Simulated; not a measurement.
**Sr3Os: from a trial structure to a relaxed crystal**

The calculation used DFT PBE, scalar-relativistic, plane waves, PAW. Cutoff 420 eV, Γ-centred k mesh, Gaussian smearing, no spin polarisation in the final step.

The start puts Sr3Os on the anti-ReO3 structure type (Pm-3m, No. 221), with Os in place of Re, Sr in place of O, at a guessed volume.

```
Sr Os
1.0
     5.19628    0.00000    0.00000
     0.00000    5.19628    0.00000
     0.00000    0.00000    5.19628
Sr Os
3 1
Direct
  0.50000 0.00000 0.00000
  0.00000 0.50000 0.00000
  0.00000 0.00000 0.50000
  0.00000 0.00000 0.00000
```

Cell and atoms relax at zero pressure; the relaxation can't lower the symmetry of the start. After a coarse first stage the cell is made exact in the group found at 0.06 Å.

Formation energies are uncorrected and refer to the elements' standard structures at the same level.

Describe the relaxed structure.

It keeps Pm-3m (No. 221). The result has the ReO3 structure. Conventional cell: a = 5.892 Å. Around Sr lie 2 Os at 2.95 Å; Os has 6 Sr at 2.95 Å.

Space group Pm-3m (No. 221). a = 5.892 Å, b = 5.892 Å, c = 5.892 Å, α = 90.00°, β = 90.00°, γ = 90.00°
```csv
atom,site,symmetry,x,y,z
Sr,3d,4/mm.m,0.5000,0.0000,0.0000
Os,1a,m-3m,0.0000,0.0000,0.0000
```

What are its volume, energy, density and gap?

The volume per atom is 51.15 Å³. The density is 3.68 g/cm³ and the energy over the elements is 0.607 eV/atom. The gap on the 6×6×6 mesh is 0.12 eV.

The final run used a 6×6×6 mesh on its 4-atom cell and 0.01 eV smearing. Spin–orbit coupling is left out. Symmetry constrained the relaxation, so the result can be a saddle point.

Cost: 3 runs of about 0.75 core-minutes in all, on Arm Neoverse V1 (shared hosts).